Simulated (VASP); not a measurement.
Write the native input for VASP 6.6.1 that does the following.

- Task: band structure
- Functional: PBE
- Potentials or basis: VASP PAW PBE potentials, release 64 (H, Rh_pv)
- Cutoff: 520 eV
- k mesh: 8 × 8 × 8
- Occupations: fermi-dirac, width 0.05 eV
- Spin: spin-orbit coupling, no magnetisation
- Further INCAR settings: ALGO = Fast; EDIFF = 1e-06; NBANDS = 28

The system is HRh.

```
CELL_PARAMETERS angstrom
0.00000 2.07553 2.07553
2.07553 0.00000 2.07553
2.07553 2.07553 0.00000
ATOMIC_POSITIONS crystal
H 0.00000 0.00000 0.00000
Rh 0.75000 0.75000 0.75000
```

The cell was built by a generator and needn't be a form met in nature.

The input as run:

POSCAR

```
HRh
1.0
    0.0000000000      2.0755300000      2.0755300000
    2.0755300000      0.0000000000      2.0755300000
    2.0755300000      2.0755300000      0.0000000000
H Rh
1 1
Direct
    0.0000000000      0.0000000000      0.0000000000
    0.7500000000      0.7500000000      0.7500000000
```

INCAR.step1

```
SYSTEM = HRh
PREC = Accurate ; ENCUT = 520
EDIFF = 1E-6 ; ISMEAR = -1
SIGMA = 0.05 ; LREAL = .False.
LASPH = .True. ; NELM = 60
ALGO = Fast ; ISIF = 2
LWAVE = .False. ; LCHARG = .True.
LNONCOLLINEAR = .True. ; MAGMOM = 0 0 0 0 0 0
LORBIT = 11 ; LSORBIT = .True.
GGA_COMPAT = .False. ; LMAXMIX = 4
GGA = PE ; NBANDS = 28
```

KPOINTS.step1

```
Automatic mesh
0
Gamma
  8 8 8
  0 0 0
```

INCAR.step2

```
SYSTEM = HRh
PREC = Accurate ; ENCUT = 520
EDIFF = 1E-6 ; ISMEAR = 0
SIGMA = 0.05 ; LREAL = .False.
LASPH = .True. ; NELM = 60
ALGO = Fast ; ISIF = 2
LWAVE = .False. ; LCHARG = .False.
LNONCOLLINEAR = .True. ; MAGMOM = 0 0 0 0 0 0
LORBIT = 11 ; LSORBIT = .True.
GGA_COMPAT = .False. ; LMAXMIX = 4
GGA = PE ; NBANDS = 28
ICHARG = 11
```

KPOINTS.step2

```
path GXWKGLUWLK,UX
20
line-mode
reciprocal
 0.0000000000  0.0000000000  0.0000000000  G
 0.5000000000  0.0000000000  0.5000000000  X

 0.5000000000  0.0000000000  0.5000000000  X
 0.5000000000  0.2500000000  0.7500000000  W

 0.5000000000  0.2500000000  0.7500000000  W
 0.3750000000  0.3750000000  0.7500000000  K

 0.3750000000  0.3750000000  0.7500000000  K
 0.0000000000  0.0000000000  0.0000000000  G

 0.0000000000  0.0000000000  0.0000000000  G
 0.5000000000  0.5000000000  0.5000000000  L

 0.5000000000  0.5000000000  0.5000000000  L
 0.6250000000  0.2500000000  0.6250000000  U

 0.6250000000  0.2500000000  0.6250000000  U
 0.5000000000  0.2500000000  0.7500000000  W

 0.5000000000  0.2500000000  0.7500000000  W
 0.5000000000  0.5000000000  0.5000000000  L

 0.5000000000  0.5000000000  0.5000000000  L
 0.3750000000  0.3750000000  0.7500000000  K

 0.6250000000  0.2500000000  0.6250000000  U
 0.5000000000  0.0000000000  0.5000000000  X
```

Potentials or basis: VASP PAW PBE potentials, release 64 (H, Rh_pv).

The run is started by

```bash
$ cat potpaw_PBE.64/H/POTCAR potpaw_PBE.64/Rh_pv/POTCAR > POTCAR
$ cp INCAR.step1 INCAR
$ cp KPOINTS.step1 KPOINTS
$ mpirun -np 1 vasp_ncl > vasp.out
$ cp INCAR.step2 INCAR
$ cp KPOINTS.step2 KPOINTS
$ mpirun -np 1 vasp_ncl > vasp.out
```

Run time: 2.6 min on 1 thread of Intel(R) Xeon(R) Platinum 8488C (Sapphire Rapids), on a shared host, peak memory 0.29 GiB.
